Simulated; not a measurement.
Relaxing iridium (dhcp)

All numbers below come from DFT, PBE, plane waves (420 eV) with PAW, scalar-relativistic.

k-point mesh 13×13×4, Fermi-Dirac smearing 0.1 eV, no spin polarisation. Cell and atoms relax.

Starting structure:

```
Ir
1.0
     2.71486    0.00000    0.00000
    -1.35743    2.35114    0.00000
     0.00000    0.00000    8.86674
Ir
4
Cartesian
  0.0000 0.0000 0.0000
  0.0000 0.0000 4.4334
  0.0000 1.5674 2.2167
  1.3574 0.7837 6.6501
```

Q: The pressure at the start is 10.1 GPa. By how much does the volume change?

A: From 14.15 to 14.54 Å³ per atom, 2.8 %. The final cell has a = 2.739 Å, c = 8.950 Å (c/a = 3.267).

Q: How much energy does the relaxation gain?

A: 11.9 meV per atom.

Path of the relaxation (the plane waves are chosen anew near the end, which can shift the energy a little):

```
step  E − E(final) (meV/atom)  V (Å³/atom)  P (GPa)  max force (eV/Å)
   0                    11.95       14.149    10.07             0.000
   1                     0.34       14.584    -1.00             0.000
   2                     0.19       14.541    -0.01             0.000
   3                     0.00       14.541    -0.04             0.000
```

Timing: the PBE relaxation behind this (4 atoms in its input) took 43 s (wall time) on one thread of Intel Xeon Platinum 8259CL (Skylake/Cascade Lake). Command: `dft run input.yaml --threads 1 --pin off --max-ram 3584MiB --backend cpu --events-out ev --progress --plain --runs-dir out`. The host was shared with other jobs. The program was a development build.
